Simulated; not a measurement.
NaScSe₂ as one 4-atom ordering (R-3m) on the rocksalt lattice, relaxed with r2SCAN: 6 runs, each a construction of maximally localised Wannier functions. The symmetry is R-3m (No. 166, trigonal); a = 3.927 Å, c = 20.638 Å in the conventional setting, 22.96 Å³ an atom. Na has 6 Se at 2.98 Å; Sc has 6 Se at 2.72 Å; Se has 3 Sc at 2.72 Å and 3 Na at 2.98 Å. Spin-unpolarised throughout. Whether this structure exists isn't addressed.

```xyz
4
Lattice="1.9633 1.1335 6.8793 -1.9633 1.1335 6.8793 0.0000 -2.2671 6.8793" Properties=species:S:1:pos:R:3 pbc="T T T"
Na    1.9633    1.1335    6.8793
Sc    0.0000    0.0000   10.3190
Se    0.0000    0.0000    4.9506
Se    0.0000    0.0000   15.6874
```

Windows count from the top of the filled bands; a dash means that no such window was set (without an outer window there is no disentanglement).

```
functional  SCF mesh  trial orbitals  functions   mesh  window (eV)  frozen (eV)  Ω total (Å²)  Ω invariant (Å²)  largest spread (Å²)  least projectability  interpolation miss of the model's filled bands (eV, to the nearest computed level)
       PBE     6×6×6      Se s, Se p          8  6×6×6            –            –         14.89             12.86                 1.88                  0.78                                                                               0.042
       PBE     6×6×6      Se s, Se p          8  4×4×4            –            –         13.95             11.90                 1.75                  0.78                                                                               0.135
       PBE     6×6×6      Se s, Se p          8  8×8×8            –            –         15.28             13.28                 1.93                  0.78                                                                               0.013
       PBE     6×6×6            Se p          6  6×6×6            –            –         15.21             14.92                 2.56                  0.78                                                                               0.041
    r2SCAN     6×6×6      Se s, Se p          8  6×6×6            –            –         14.28             12.27                 1.80                  0.79                                                                               0.032
    r2SCAN     6×6×6            Se p          6  6×6×6            –            –         14.63             14.37                 2.46                  0.79                                                                               0.030
```

A dash in the last column means that the miss wasn't evaluated.

For Se s, Se p with PBE the spread goes 13.95 Å² (4×4×4), 14.89 Å² (6×6×6), 15.28 Å² (8×8×8): finite differences on a coarse mesh understate it.

Spin-orbit coupling is left out.

Timing: 6 timed runs behind this (inputs of 4 atoms) took 6.9 to 18 s of wall time each (median 13 s), on 4 threads of AMD EPYC 7571. Launch command: `dft run input.yaml --threads 4 --pin off --max-ram 3686MiB --backend cpu --events-out ev --progress --plain --runs-dir out`. The hosts were shared, so the times are rough. The program was a development build.
